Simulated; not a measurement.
**Cl started on an O site in wurtzite ZnO, 96 atoms, charge 0**

All numbers come from an electronic-structure code (PAW, plane waves, no spin–orbit coupling) at the single k point (¼, ¼, ¼) without its symmetry partners. The atoms were relaxed with PBEsol in a fixed cell; other functionals are single points on those atoms unless said otherwise. The valence top and gap of the host come from its small cell on a dense mesh, with the band extrema sought between the mesh points, lined up by the mean potential, PBEsol gap 0.70 eV, r²SCAN gap 1.24 eV.

Cell: a = 9.690 Å, b = 11.189 Å, c = 10.429 Å, α = 90.00°, β = 90.00°, γ = 90.00°.

Nearest atoms after relaxation, from the placed atom (for vacancies from the middle of the vacant sites): Zn at 2.36 Å, Zn at 2.36 Å, Zn at 2.37 Å, Zn at 2.39 Å, O at 3.25 Å, O at 3.25 Å, O at 3.26 Å, Zn at 3.26 Å.

Chemical potentials μ are those of reference phases of the elements at zero temperature by the same functional (the usual solids, diamond for C, grey Sn, and the molecules H2, N2, O2, F2, Cl2, Br2 and S8).

```tsv
functional	E(defect) − E(host) − Σ nμ + q·E_VBM (eV)	monopole (eV)	alignment (eV)	formation energy at E_F = VBM (eV)	moment (μB)	wall time, shared host
PBEsol	2.03	0.00	0.00	2.03	0.0	11 s on NVIDIA H100 (relaxation)
```

(1) Estimate the formation energy and moment that r²SCAN gives on these atoms.

r²SCAN one-electron levels near the gap (the ten most localised at most), from the host's valence top:

```
level (eV)  spin  filling  atoms sharing it  element of the atom with most weight
     -0.29    up     1.00              78.2                                spread
     -0.29  down     1.00              78.2                                spread
     -0.27    up     1.00              77.5                                spread
     -0.27  down     1.00              77.5                                spread
     -0.11    up     1.00              75.1                                spread
     -0.11  down     1.00              75.1                                spread
     -0.03    up     1.00              75.7                                spread
     -0.03  down     1.00              75.7                                spread
```

All elements are taken at their own reference at once; growth conditions shift these energies, within the limits that competing phases set.

One k point and a cell of this size can leave errors of several tenths of an eV in such numbers.

Answers

(1) 2.40 eV at E_F = VBM, moment 0.0 μB.
